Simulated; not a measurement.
Method: DFT PBE, scalar-relativistic, plane waves, PAW. Settings: cutoff 420 eV, Γ-centred meshes spaced at most about 0.3 Å⁻¹, and about 0.25 Å⁻¹ or finer for metals (2π included), Gaussian smearing. Spin is collinear in cells that carry moments; the others ran without spin or lost their moments.

Each guess is relaxed in cell and atoms at zero pressure, on a coarse mesh first where it starts far from rest and then on a converged one. The steps can't lower the symmetry of the start, but it can rise. Energies are static (0 K, no zero-point motion).

Two unrelaxed guesses for ZrMoS3:

A. (collinear spin from parallel moments)

```xyz
5
Lattice="4.4118 0.0000 0.0000 0.0000 4.4118 0.0000 0.0000 0.0000 4.4118" Properties=species:S:1:pos:R:3 pbc="T T T"
Zr    0.0000    0.0000    0.0000
Mo    2.2059    2.2059    2.2059
S     2.2059    2.2059    0.0000
S     0.0000    2.2059    2.2059
S     2.2059    0.0000    2.2059
```

B. (collinear spin from parallel moments)

```xyz
5
Lattice="4.9027 0.0000 0.0000 0.0000 4.9027 0.0000 0.0000 0.0000 4.9027" Properties=species:S:1:pos:R:3 pbc="T T T"
Zr    2.4513    2.4513    2.4513
Mo    0.0000    0.0000    0.0000
S     0.0000    2.4513    2.4513
S     2.4513    0.0000    2.4513
S     2.4513    2.4513    0.0000
```

Question: Where do they end, and which end is lower?

Answer: A ends lower, by 117 meV/atom. A: Pm-3m at 17.2 Å³/atom → Pm-3m (cubic perovskite type) at 19.8 Å³/atom; B: Pm-3m at 23.6 Å³/atom → Pm-3m (cubic perovskite type) at 24.2 Å³/atom. Counting S atoms around Mo and Zr (those within 1.25 times the shortest such distance or 1.15 times the sum of covalent radii, 1.27 where that leaves under three; the shortest distance is added where it exceeds 1.18 times the sum of covalent radii), the end of A has Zr 12, Mo 6 and the end of B has Zr 6, Mo 12 from 3.5 Å. End of A. Conventional cell: a = 4.627 Å. Zr is surrounded by 12 S at 3.27 Å; Mo is surrounded by 6 S at 2.31 Å; S is surrounded by 2 Mo at 2.31 Å, 4 Zr at 3.27 Å and 8 S at 3.27 Å. End of B. Conventional cell: a = 4.944 Å. Around Zr lie 6 S at 2.47 Å; around Mo lie 12 S at 3.50 Å; S is surrounded by 2 Zr at 2.47 Å, 4 Mo at 3.50 Å and 8 S at 3.50 Å.

Ends held by symmetry can be saddle points. Neither end is the lowest form computed: that has space group Cmmm (No. 65) and lies 50 meV/atom below the better end. The magnetic state reached may not be the lowest. Some types were kept out of the candidates beforehand, so the set may lack a known form.
